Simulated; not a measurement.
Relaxing rhenium (A15)

Theory: DFT, LDA (PW92), plane waves (420 eV) with PAW, scalar-relativistic. The PAW files were generated under PBE, with cores re-solved for the functional.

k-point mesh 5×5×5, Fermi-Dirac smearing 0.1 eV, no spin polarisation. Cell and atoms relax.

Starting structure:

```xyz
8
Lattice="4.9009 0.0000 0.0000 0.0000 4.9009 0.0000 0.0000 0.0000 4.9009" Properties=species:S:1:pos:R:3 pbc="T T T"
Re    0.0000    0.0000    0.0000
Re    2.4504    2.4504    2.4504
Re    1.2252    0.0000    2.4504
Re    3.6757    0.0000    2.4504
Re    2.4504    1.2252    0.0000
Re    2.4504    3.6757    0.0000
Re    0.0000    2.4504    1.2252
Re    0.0000    2.4504    3.6757
```

Problem. What cell does the relaxation end in?

Solution. Pm-3n with a = 4.883 Å; 14.56 Å³ per atom against 14.71 at the start (-1.1 %).

Problem. How much energy does the relaxation gain?

Solution. 2.0 meV per atom.

Path of the relaxation (the plane waves are chosen anew near the end, which can shift the energy a little):

| step | E − E(final) (meV/atom) | V (Å³/atom) | P (GPa) | max force (eV/Å) |
| --- | --- | --- | --- | --- |
| 0 | 2.03 | 14.714 | -4.12 | 0.000 |
| 1 | -0.12 | 14.564 | -0.19 | 0.000 |
| 2 | -0.13 | 14.557 | 0.00 | 0.000 |
| 3 | 0.00 | 14.557 | 0.00 | 0.000 |

The run behind this (8 atoms in its input) took 18 s (wall time) on 2 threads (processor not recorded). The program was a development build.
